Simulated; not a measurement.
Cr, hcp: geometry optimisation

The calculation used DFT, PBE, plane waves (420 eV) with PAW, scalar-relativistic.

k-point mesh 14×14×8, Fermi-Dirac smearing 0.05 eV, starting moments 1.50, -1.50 μB. Cell and atoms relax.

Starting structure:

```cif
data_structure
_symmetry_space_group_name_H-M 'P 1'
_symmetry_Int_Tables_number 1
_cell_length_a 2.5693
_cell_length_b 2.5693
_cell_length_c 4.1956
_cell_angle_alpha 90.000
_cell_angle_beta 90.000
_cell_angle_gamma 120.000
_cell_volume 23.99
loop_
_atom_site_label
_atom_site_type_symbol
_atom_site_fract_x
_atom_site_fract_y
_atom_site_fract_z
_atom_site_occupancy
Cr1 Cr 0.33333 0.66667 0.25000 1
Cr2 Cr 0.66667 0.33333 0.75000 1
```

The pressure at the start is -1.9 GPa. By how much does the volume change?

From 11.99 to 11.92 Å³ per atom, -0.6 %. The final cell has a = 2.486 Å, c = 4.454 Å (c/a = 1.792).

How much energy does the relaxation gain?

46.5 meV per atom.

Which magnetic state does it end in?

non-magnetic.

Run time: the PBE relaxation behind this (2 atoms in its input) took 2.6 min of wall time on one thread of Intel Xeon Platinum 8259CL (Skylake/Cascade Lake). The host was shared, so the time is rough. The program was a development build.
